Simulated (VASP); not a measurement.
# Al7InAs8 (F-43m) in VASP: a series of runs, part 2 of 2

VASP 6.6.1. Earlier steps stand in the parts before.

## Step 3: Relaxation of cell and atoms, PBE

This run uses another cell than the first one, of 24.23 Å³/atom, 1.042 times its volume.

The input, INCAR:

```
SYSTEM = Al7InAs8
PREC     = Accurate       ! precision mode
ENCUT    = 600            ! plane-wave cutoff, eV
EDIFF    = 1E-7           ! SCF threshold, eV
ISMEAR   = 0              ! smearing method
SIGMA    = 0.03           ! smearing width, eV
LREAL    = .FALSE.        ! projectors in reciprocal space
LASPH    = .TRUE.         ! aspherical terms in the spheres
NELM     = 80             ! most SCF steps
ALGO     = Normal         ! electronic algorithm
ISIF     = 3              ! what is computed and relaxed
LWAVE    = .FALSE.        ! write WAVECAR
LCHARG   = .FALSE.        ! write CHGCAR
GGA      = PE             ! functional
IBRION   = 2              ! ionic algorithm
NSW      = 90             ! ionic steps
EDIFFG   = -0.005         ! ionic threshold
KPAR     = 4
```

The input, KPOINTS:

```
Automatic mesh
0
G
  6 6 6
  0 0 0
```

The input, POSCAR:

```
Al7InAs8                                
1.0
    5.7871506433     -5.7871506433     -0.0000000000
    5.7871506433     -0.0000000000      5.7871506433
    0.0000000000     -5.7871506433      5.7871506433
  In              Al              As            
     1     7     8
Direct
     0.5000000000000000    0.0000000000000000    0.0000000000000000
     0.5002565242352677    0.0002565242352676    0.4997434757647324
     0.5002565242352677    0.4997434757647324    0.0002565242352676
     0.5002565242352677    0.4997434757647324    0.4997434757647324
     0.9997434757647323    0.0002565242352676    0.0002565242352676
     0.9997434757647323    0.0002565242352676    0.4997434757647324
     0.9997434757647323    0.4997434757647324    0.0002565242352676
     0.0000000000000000    0.5000000000000000    0.5000000000000000
     0.3695081255868360    0.3914756232394921    0.8695081255868359
     0.3750477723960338    0.3749840758679888    0.3749840758679888
     0.3695081255868360    0.8695081255868359    0.8695081255868359
     0.3695081255868360    0.8695081255868359    0.3914756232394921
     0.8749840758679889    0.3749840758679888    0.8750477723960336
     0.8749840758679889    0.3749840758679888    0.3749840758679888
     0.8914756232394923    0.8695081255868359    0.8695081255868359
     0.8749840758679889    0.8750477723960336    0.3749840758679888
```

Potentials or basis: VASP PAW PBE potentials, release 64 (In_d, Al, As).

Command:

```console
$ cat potpaw_PBE.64/In_d/POTCAR potpaw_PBE.64/Al/POTCAR potpaw_PBE.64/As/POTCAR > POTCAR
$ mpirun -np 4 vasp_std > vasp.out
```

OUTCAR:

```text
SYSTEM = Al7InAs8
   PREC = Accurate
   ENCUT = 600
   EDIFF = 1E-7
   ISMEAR = 0
   LREAL = .FALSE.
   LASPH = .TRUE.
   NELM = 80
   ISIF = 3
   GGA = PE
   IBRION = 2
   NSW = 90
   EDIFFG = -0.005

 ion  position               nearest neighbor table
   1  0.500  0.000  0.000-   9 2.62  12 2.62  15 2.62  11 2.62
   2  0.500  0.000  0.500-  11 2.47  12 2.47  10 2.50  16 2.50
   3  0.500  0.500  0.000-  11 2.47   9 2.47  10 2.50  13 2.50
[... 1079 lines left out ...]
  Total       -0.0013347     -0.0013347     -0.0013347      0.0000000     -0.0000000     -0.0000000
  in kB       -0.0055162     -0.0055162     -0.0055162      0.0000000     -0.0000000     -0.0000000
  external PRESSURE =      -0.0055162 kB  Pullay stress =       0.0000000 kB

 VOLUME and BASIS-vectors are now :
 -----------------------------------------------------------------------------
  energy-cutoff  :      600.00
  volume of cell :      387.65
      direct lattice vectors                 reciprocal lattice vectors
     5.787216175 -5.787216175 -0.000000000     0.086397326 -0.086397326 -0.086397326
     5.787216175  0.000000000  5.787216175     0.086397326  0.086397326  0.086397326
     0.000000000 -5.787216175  5.787216175    -0.086397326 -0.086397326  0.086397326

 POSITION                                       TOTAL-FORCE (eV/Angst)
 -----------------------------------------------------------------------------------
      2.89361     -2.89361     -0.00000         0.000000     -0.000000      0.000000
      2.89674     -5.78722      2.89361         0.001116     -0.000000      0.000000
      5.78722     -2.89674      2.89361         0.000000     -0.001116      0.000000
      5.78722     -5.78722      5.78408         0.000000     -0.000000     -0.001116
      5.78722     -5.78722      0.00313         0.000000     -0.000000      0.001116
      5.78722     -8.67769      2.89361         0.000000      0.001116      0.000000
[... 8 lines left out ...]
     10.19100    -10.19100     10.06426        -0.001682      0.001682      0.001682
     10.12771     -7.23393      7.23411        -0.001049     -0.001049     -0.001049
 -----------------------------------------------------------------------------------
    total drift:                                0.000001     -0.000001      0.000001

  FREE ENERGIE OF THE ION-ELECTRON SYSTEM (eV)
  ---------------------------------------------------
  free  energy   TOTEN  =       -73.2888506652 eV

  energy  without entropy=      -73.2888506652  energy(sigma->0) =      -73.28885067

 reached required accuracy - stopping structural energy minimisation
```

OSZICAR:

```text
N       E                     dE             d eps       ncg     rms          rms(c)
DAV:   1     0.411148402561E+03    0.41115E+03   -0.30579E+04  1472   0.152E+03
DAV:   2    -0.224046558569E+02   -0.43355E+03   -0.41712E+03  1688   0.276E+02
DAV:   3    -0.729580189019E+02   -0.50553E+02   -0.49522E+02  1866   0.974E+01
[... 16 lines left out ...]
DAV:   1    -0.732888488015E+02   -0.89810E-05   -0.33646E-04  1598   0.685E-02    0.831E-03
DAV:   2    -0.732888510685E+02   -0.22670E-05   -0.26615E-05  1884   0.198E-02    0.266E-03
DAV:   3    -0.732888508965E+02    0.17201E-06   -0.84990E-07  1894   0.543E-03    0.185E-03
DAV:   4    -0.732888507497E+02    0.14686E-06   -0.16342E-07  1030   0.222E-03    0.693E-04
DAV:   5    -0.732888506652E+02    0.84436E-07   -0.98831E-08   928   0.150E-03
   2 F= -.73288851E+02 E0= -.73288851E+02  d E =-.107954E-04
```

It took 2.9 min on 4 MPI ranks of AMD EPYC 9R45 (Zen 5), shared host; peak memory 0.94 GiB.

What came out:

| Quantity | Value |
| --- | --- |
| Free energy | -73.2889 eV |
| Energy gained by relaxing | 0.0 meV/atom |
| Ionic steps | 2 |
| Pressure after relaxing | 0.0 GPa |
| Band gap on the k mesh | 1.40 eV, direct |

Forces on the atoms (eV/Å):
```
In   0.000  0.000  0.000
Al   0.001  0.000  0.000
Al   0.000 -0.001  0.000
Al   0.000  0.000 -0.001
Al   0.000  0.000  0.001
Al   0.000  0.001  0.000
Al  -0.001  0.000  0.000
Al   0.000  0.000  0.000
As  -0.002 -0.002 -0.002
As  -0.001  0.001  0.001
As   0.002 -0.002  0.002
As   0.002  0.002 -0.002
As   0.001  0.001 -0.001
As   0.001 -0.001  0.001
As  -0.002  0.002  0.002
As  -0.001 -0.001 -0.001
```

Final structure:
```
In Al As
1.0
     5.78722   -5.78722    0.00000
     5.78722    0.00000    5.78722
     0.00000   -5.78722    5.78722
In Al As
1 7 8
Direct
  0.50000 0.00000 0.00000
  0.50027 0.00027 0.49973
  0.50027 0.49973 0.00027
  0.50027 0.49973 0.49973
  0.99973 0.00027 0.00027
  0.99973 0.00027 0.49973
  0.99973 0.49973 0.00027
  0.00000 0.50000 0.50000
  0.36953 0.39142 0.86953
  0.37502 0.37499 0.37499
  0.36952 0.86953 0.86953
  0.36953 0.86953 0.39142
  0.87499 0.37499 0.87502
  0.87499 0.37499 0.37499
  0.89142 0.86953 0.86953
  0.87499 0.87502 0.37499
```

Caveat: spin-orbit coupling is left out, which moves the levels of the heavy elements.
